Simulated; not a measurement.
**Calculated with an electronic-structure code: Cs2SbBr6, settings compared**

Launch command:

```bash
dft run input.yaml --threads 1 --pin off --max-ram 2560MiB --backend cpu --events-out ev --progress --plain --runs-dir out
```

input.yaml:

```yaml
crystal:
  lattice:
    - [0.0, 5.349958, 5.349958]
    - [5.349958, 0.0, 5.349958]
    - [5.349958, 5.349958, 0.0]
  atoms:
    - { symbol: Cs, position: [0.25, 0.25, 0.25] }
    - { symbol: Cs, position: [0.75, 0.75, 0.75] }
    - { symbol: Sb, position: [0.0, 0.0, 0.0] }
    - { symbol: Br, position: [0.76, 0.24, 0.24] }
    - { symbol: Br, position: [0.24, 0.76, 0.24] }
    - { symbol: Br, position: [0.24, 0.76, 0.76] }
    - { symbol: Br, position: [0.76, 0.24, 0.76] }
    - { symbol: Br, position: [0.24, 0.24, 0.76] }
    - { symbol: Br, position: [0.76, 0.76, 0.24] }
  symmetry: { tolerance: 0.0003 }
kpoints:
  mp_grid: { grid: [3, 3, 3], shift: [0, 0, 0] }
magnetization:
  spin_polarized: false
scf:
  occupations: { method: fermi_dirac, width: 0.0392 }
hamiltonian:
  pseudopotentials: { kind: paw }
  xc: r2scan
basis:
  ecutwfc: 500
output:
  forces: true
  stress: true
  eigenvalues: true
  write_density: true
  write_potential: true
  elf: true
  volumetric_format: npy
```

Origin of the cell: a known structure type with other elements, at an estimated volume, so it need not be a known compound.

Output of this run (shortened):

```
SCF iter   1: F=—  HF=-34639.425280 eV  Δρ=3.20e-3  dr2=5.87e-2  dr2_τ=2.63e-2
SCF iter   2: F=—  HF=-34639.496630 eV  Δρ=1.94e-3  dr2=1.65e-2  dr2_τ=4.50e-4  defer=10
SCF iter   3: F=—  HF=-34639.490218 eV  Δρ=1.10e-3  dr2=6.49e-3  dr2_τ=3.26e-5  defer=10
SCF iter   4: F=—  HF=-34639.489326 eV  Δρ=5.85e-4  dr2=1.37e-3  dr2_τ=1.92e-5  defer=10
SCF iter   5: F=—  HF=-34639.488826 eV  Δρ=1.44e-4  dr2=1.10e-4  dr2_τ=2.20e-6  defer=10
SCF iter   6: F=—  HF=-34639.488814 eV  Δρ=2.87e-5  dr2=1.29e-6  dr2_τ=1.58e-7  defer=10
SCF iter   7: F=—  HF=-34639.489009 eV  Δρ=3.84e-6  dr2=5.01e-8  dr2_τ=9.25e-9
SCF iter   8: F=-34639.489009 eV  HF=-34639.489009 eV  Δρ=1.17e-6  dr2=3.39e-9  dr2_τ=7.78e-10
SCF 1 converged in 8 iterations: F = -34639.489009 eV  dr2 = 3.39e-9
SCF converged after 8 iterations
Free energy (F): -34639.489009 eV
Harris-Foulkes:  -34639.489009 eV  (|F-HF|=6.04e-10)
Internal energy: -34639.476446 eV  (E = F + TS)
E sigma→0 (E₀):  -34639.482728 eV
Entropy (-TS):   -0.012562 eV (-1.396 meV/atom)
Fermi energy:    4.813033 eV
--- Per-component energies (eV) ---
  E_band       = -462.749626
  E_kinetic    = 1304.042858
  E_local      = -4360.210922  (includes V_loc(G=0)·N_el)
  E_nonlocal   = 844.855862
  E_hartree    = 1688.588092
  E_xc         = -1961.483998
  E_vxc        = -1070.903424  (∫ρ·V_xc dr)
  E_paw        = -28411.475902  (= ΣΔE_a)
  E_vpaw       = -612.342850  (= ΣTr[D̂ρ^β])
  E_aug_tail   = -0.000001  (compensation charges beyond the density's cutoff)
  E_vtau       = 54.633976  (kinetic-family band-sum trace: ∫τ·v_τ [+ j·A + Jᵃ·Aᵃ] dr)
  E_ewald      = -3743.449069
  E_core_change = -0.343367  (= ΣΔE_core)
  E_smearing   = -0.012562  (= −TS)
  Σ components = -34639.489009   (vs F -34639.489009, Δ=0.00e0)
--- Forces (eV/Å), atoms counted from 1 ---
  atom   1  Cs     0.000000    -0.000000    -0.000000
[… 3 lines left out …]
  atom   5  Br     0.000000     1.282710    -0.000000
  atom   6  Br    -1.282710     0.000000    -0.000000
  atom   7  Br    -0.000000    -1.282710     0.000000
  atom   8  Br     0.000000     0.000000     1.282710
  atom   9  Br    -0.000000     0.000000    -1.282710
  max |Σ_I F_I| component: 4.44e-16 eV/Å
--- Stress (GPa, compression-positive) ---
        4.072132      -0.000000      -0.000000
        0.000000       4.072132      -0.000000
       -0.000000       0.000000       4.072132
  P = ⅓ Tr σ = 4.0721 GPa (40.721 kbar)
```

The same input was run again with these changes:

1. `scf.occupations.method` fermi_dirac → methfessel_paxton; `scf.occupations.width` 0.0392 → 0.05
2. `kpoints.mp_grid.grid` [3, 3, 3] → [1, 1, 1]
3. `scf.initial_density.chi_scale` default → 0.1

```csv
run,end,SCF iterations,P (GPa),max force component (eV/Å),moment (μB),ΔE(σ→0) (meV/atom)
base,converged,8,4.07,1.283,–,0
1,converged,8,4.07,1.283,–,0.25
2,converged,11,9.95,0.487,–,516.85
3,converged,8,4.07,1.283,–,0.00
```

Energies are compared only where functional, datasets, charge and starting cell are the same.

Not properties of the system: run 2 (too coarse or loose: `kpoints.mp_grid.grid` = [1, 1, 1]).

Caveats of the base run: no moments, though an odd count or open d shells may carry them; no spin-orbit coupling, though heavy elements are present; the k mesh is coarse if the cell is a metal.

The base run ran for 25 s on 1 thread of AMD EPYC 7R43 64-Core Processor (Zen 3) (shared host), peak memory 1.5 GiB, from the program's own first density.
